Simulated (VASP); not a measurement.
A run of VASP 6.6.1 is set up as follows.

The input INCAR:

```
SYSTEM = Sc
PREC     = Accurate       ! precision mode
ENCUT    = 520            ! plane-wave cutoff, eV
EDIFF    = 1E-6           ! SCF threshold, eV
ISMEAR   = 1              ! smearing method
SIGMA    = 0.1            ! smearing width, eV
LREAL    = .FALSE.        ! projectors in reciprocal space
LASPH    = .TRUE.         ! aspherical terms in the spheres
NELM     = 60             ! most SCF steps
ALGO     = Normal         ! electronic algorithm
ISIF     = 2              ! what is computed and relaxed
LWAVE    = .FALSE.        ! write WAVECAR
LCHARG   = .FALSE.        ! write CHGCAR
METAGGA  = R2SCAN         ! meta-GGA
LMIXTAU  = .TRUE.       
KPAR     = 2
```

The input KPOINTS:

```
Automatic mesh
0
G
  16 16 8
  0 0 0
```

POSCAR

```
Sc                                      
1.0
    3.3340598700      0.0000000000      0.0000000000
   -1.6670299400      2.8873805800      0.0000000000
    0.0000000000      0.0000000000     10.4915970885
  Sc            
     4
Direct
     0.0000000000000000    0.0000000000000000    0.0000000000000000
     0.3333330000000032    0.6666669999999968    0.2500000000000000
     0.6666669999999968    0.3333330000000032    0.5000000000000000
     0.3333330000000032    0.6666669999999968    0.7500000000000000
```

Potentials or basis: VASP PAW PBE potentials, release 64 (Sc_sv).

The run is started by

```console
$ cat potpaw_PBE.64/Sc_sv/POTCAR > POTCAR
$ mpirun -np 2 vasp_std > vasp.out
```

(1) Estimate the band gap on the k mesh.

(2) What does it give for the pressure?

Results:

(1) none (metal or under the smearing width).

(2) -0.4 GPa.

Caveat: the PAW data sets were made with another functional, which shifts forces and pressure a little.

Timing: the r2SCAN single point behind this (4 atoms in its input) took 18 min of wall time on 2 MPI ranks of Intel Xeon Platinum 8375C (Ice Lake). The host was shared with other jobs, which can slow a run.
